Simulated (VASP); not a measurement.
Ta4N3 (a cell with a defect), 28 atoms in the cell. The cell holds a defect, 28 atoms: a = 7.621 Å, b = 7.621 Å, c = 7.621 Å, α = 109.47°, β = 109.47°, γ = 109.47°. The cell was built by a generator and needn't be a form met in nature.

| Quantity | Value |
| --- | --- |
| Program | VASP 6.6.1 |
| Task | relaxation of cell and atoms |
| Functional | PBE |
| Potentials or basis | VASP PAW PBE potentials, release 64 (Ta_pv, N) |
| Cutoff | 600 eV |
| k mesh | 5 × 5 × 5 |
| Occupations | methfessel-paxton, width 0.2 eV |
| Spin | no spin polarisation |
| Further INCAR settings | ALGO = Normal; EDIFF = 1e-06; IBRION = 2; EDIFFG = -0.01; NSW = 60; ISIF = 3 |

Potentials or basis: VASP PAW PBE potentials, release 64 (Ta_pv, N).

Launch:

```bash
$ cat potpaw_PBE.64/Ta_pv/POTCAR potpaw_PBE.64/N/POTCAR > POTCAR
$ mpirun -np 8 vasp_std > vasp.out
```

Hardware: 8 MPI ranks on Intel(R) Xeon(R) Platinum 8559C (Emerald Rapids) (shared host).

Task: Estimate the wall time of this run.

Result: It took 100 min on 8 MPI ranks on Intel(R) Xeon(R) Platinum 8559C (Emerald Rapids), on a shared host, peak memory 1.4 GiB a rank. Counts: scf iterations 194, k points 27, ion steps 25.
